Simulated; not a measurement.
## Two states of GaNiF6

```
Ga Ni F
1.0
     2.43888    4.25195    0.00415
    -2.46048    4.26442   -0.02197
     0.03060   -2.84800    4.36809
Ga Ni F
1 1 6
Direct
  0.45443 0.53401 0.49173
  0.95257 0.03679 0.00265
  0.24061 0.59859 0.73803
  0.91355 0.20097 0.77701
  0.60836 0.91150 0.76893
  0.75590 0.40891 0.23735
  0.12701 0.74976 0.21666
  0.38547 0.08584 0.19256
```

Method: PBE, with U_eff = 4.25 eV on Ni d (atomic projectors); PAW, plane waves to 420 eV, 5×5×4 (shifted by 0, 0.5, 0.5 steps) mesh, fermi-dirac occupations (width 0.1 eV), atoms fixed.

State A: Ni2 up (collinear spin). State B: no moments (no spin polarisation).

Q: Which state is lower, and how do they differ?

A: State A is lower by 86.5 meV an atom at zero smearing; in free energy at this smearing B lies +78.8 meV an atom from A.

```json
{"state": "A", "free energy (meV/atom)": "0.0", "largest moment in a small sphere (μB)": "0.78", "net moment (μB/cell)": "1.00", "gap on mesh (eV)": "0.76", "pressure (GPa)": "10.0", "largest force (eV/Å)": "6.42"}
{"state": "B", "free energy (meV/atom)": "78.8", "largest moment in a small sphere (μB)": "0.00", "net moment (μB/cell)": "0.00", "gap on mesh (eV)": "metal", "pressure (GPa)": "9.7", "largest force (eV/Å)": "6.24"}
```

Origin: a cell with some sites substituted, so it need not be a known compound. Caveats: an odd or shifted mesh can miss the band edges, so this level's true gap may be smaller; atoms or cell far from equilibrium; gaps of Fe, Co and Ni magnets come out low on these datasets; odd electron count without spin polarisation, so a magnetic state may lie lower; the Fermi level lies in a narrow band between gaps, which spin or distortion may split; the k mesh is coarse if the cell is a metal.

Cost: of two timed runs behind this (inputs of 8 atoms), the shorter took 2.7 min of wall time and the longer 3.3 min, on one thread (processor not recorded). The program was a development build.
